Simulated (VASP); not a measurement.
Write the native input for VASP 6.6.1 that does the following.

| Quantity | Value |
| --- | --- |
| Task | relaxation of cell and atoms |
| Functional | r2SCAN |
| Potentials or basis | VASP PAW PBE potentials, release 64 (In_d, Ga_d, N) |
| Cutoff | 600 eV |
| k mesh | 11 × 11 × 6 |
| Occupations | gaussian, width 0.02 eV |
| Spin | no spin polarisation |
| Further INCAR settings | ALGO = Normal; EDIFF = 1e-06; IBRION = 2; EDIFFG = -0.02; NSW = 60; ISIF = 3 |

The structure of InGaN2 lies in POSCAR:

```
InGaN2
1.0
    3.3647748500      0.0000000000      0.0000000000
   -1.6823874200      2.9139805000      0.0000000000
    0.0000000000      0.0000000000      5.4786749400
In Ga N
1 1 2
Direct
    0.6666666700      0.3333333300      0.4990837100
    0.3333333300      0.6666666700      0.9990837100
    0.6666666700      0.3333333300      0.8759162900
    0.3333333300      0.6666666700      0.3759162900
```

The cell comes from a database or a generator and needn't be the stable form of this composition.

One way to write it, as run:

INCAR

```
SYSTEM = InGaN2
  PREC = Accurate
  ENCUT = 600
  EDIFF = 1E-6
  ISMEAR = 0
  SIGMA = 0.02
  LREAL = .False.
  LASPH = .True.
  NELM = 60
  ALGO = Normal
  ISIF = 3
  LWAVE = .False.
  LCHARG = .False.
  METAGGA = R2SCAN
  LMIXTAU = .True.
  IBRION = 2
  NSW = 60
  EDIFFG = -0.02
```

KPOINTS

```
Automatic mesh
0
Gamma
  11 11 6
  0 0 0
```

Potentials or basis: VASP PAW PBE potentials, release 64 (In_d, Ga_d, N).

Run with:

```console
$ cat potpaw_PBE.64/In_d/POTCAR potpaw_PBE.64/Ga_d/POTCAR potpaw_PBE.64/N/POTCAR > POTCAR
$ mpirun -np 1 vasp_std > vasp.out
```

Results of the run:

```yaml
Relaxed_volume: 13.51 Å³/atom
Relaxed_cell: a = 3.365 Å, b = 3.365 Å, c = 5.510 Å, α = 90.00°, β = 90.00°, γ = 120.00°
Space_group_after_relaxing_to_0.05_Å: P3m1 (No. 156)
Energy_gained_by_relaxing: 77.5 meV/atom
Ionic_steps: 10
Pressure_after_relaxing: 0.0 GPa
Largest_force_after_relaxing: 0.013 eV/Å
Band_gap_on_the_k_mesh: 0.66 eV, direct
```

Caveat: the PAW data sets were made with another functional, which shifts forces and pressure a little; spin-orbit coupling is left out, which moves the levels of the heavy elements.

Wall time 24 min on 1 thread of Intel(R) Xeon(R) 6975P-C (Granite Rapids) (shared host), peak memory 0.31 GiB.
